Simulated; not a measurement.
# Be₅ZnTe₆ (P-4m2) at 2 levels of theory

One geometry, relaxed with PBE; plane waves with PAW potentials, scalar-relativistic. No spin polarisation. Gaps are the least over mesh and band path; pressure is positive in compression.

```cif
data_structure
_symmetry_space_group_name_H-M 'P-4m2'
_symmetry_Int_Tables_number 115
_cell_length_a 4.0571
_cell_length_b 4.0571
_cell_length_c 17.3245
_cell_angle_alpha 90.000
_cell_angle_beta 90.000
_cell_angle_gamma 90.000
_cell_volume 285.16
loop_
_atom_site_label
_atom_site_type_symbol
_atom_site_symmetry_multiplicity
_atom_site_Wyckoff_symbol
_atom_site_fract_x
_atom_site_fract_y
_atom_site_fract_z
_atom_site_occupancy
Be1 Be 2 e 0.00000 0.00000 0.82376 1
Be2 Be 2 f 0.50000 0.50000 0.33825 1
Be3 Be 1 d 0.00000 0.00000 0.50000 1
Zn1 Zn 1 b 0.50000 0.50000 0.00000 1
Te1 Te 2 g 0.50000 0.00000 0.09635 1
Te2 Te 2 g 0.00000 0.50000 0.25734 1
Te3 Te 2 g 0.50000 0.00000 0.41914 1
```

| level | cutoff (eV) | k mesh | gap (eV) | pressure (GPa) |
| --- | --- | --- | --- | --- |
| PBE | 420 | 8×8×2 | 1.93 | 0.0 |

Question: What comes out on the same cell with r2SCAN?

Answer:
```json
{"level": "r2SCAN", "cutoff (eV)": "500", "k mesh": "8×8×2", "gap (eV)": "2.28", "pressure (GPa)": "-0.5"}
```

Spin-orbit coupling matters for the bands of heavy elements and is left out.

It was reached by relaxing an invented guess, and it needn't be the stable form of this composition.

Wall times with 12 atoms in the input, where recorded: PBE cell relaxation, 6.6 min; PBE single point, 9.6 min; r2SCAN single point, 16 min. They ran on one thread of Intel Xeon at 2.5 GHz (Skylake/Cascade Lake). Launch command: `dft run input.yaml --threads 1 --pin off --max-ram 2560MiB --backend cpu --events-out ev --progress --plain --runs-dir out`. This isn't a like-for-like benchmark. The hosts were shared with other jobs. The program was a development build.
